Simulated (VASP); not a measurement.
The system is LaAs.

```xyz
2
Lattice="0.0000 3.4001 3.5963 3.4001 0.0000 3.5963 3.4001 3.4001 0.0000" Properties=species:S:1:pos:R:3 pbc="T T T"
La    0.0000    0.0000    0.0000
As    1.7001    1.7001    1.7982
```

The cell was built by a generator and needn't be a form met in nature.

The cell isn't the ideal one: uniaxial_z strain +5.8%.

Base run:

* Program: VASP 6.6.1
* Functional: r2SCAN
* Potentials or basis: VASP PAW PBE potentials, release 64 (La, As)
* Cutoff: 520 eV
* k mesh: 6 × 6 × 6
* Occupations: gaussian, width 0.01 eV
* Spin: no spin polarisation

Its results: band gap on the k mesh 1.63 eV, direct; pressure -2.4 GPa.

The run is repeated on the same cell with these changes: functional from r2SCAN to HSE06; k mesh from 6 × 6 × 6 to 4 × 4 × 4. What comes out?

Band gap on the k mesh 1.97 eV, direct; pressure -2.5 GPa.

Several settings changed at once, so the effect can't be laid on one alone.

Caveats: the PAW data sets were made with another functional, which shifts forces and pressure a little; spin-orbit coupling is left out, which moves the levels of the heavy elements.

A k mesh can miss the band edges.

Not every run made on this cell is shown here.

Wall-clock times with 2 atoms in the input: r2SCAN single point, 2.5 min; HSE06 single point, 14 min. They ran on one MPI rank of Intel Xeon Platinum 8375C (Ice Lake). Launch command: `mpirun -np 1 vasp_std > vasp.out`. The times give a sense of scale, and aren't a controlled comparison. The hosts were shared with other jobs, which can slow a run.
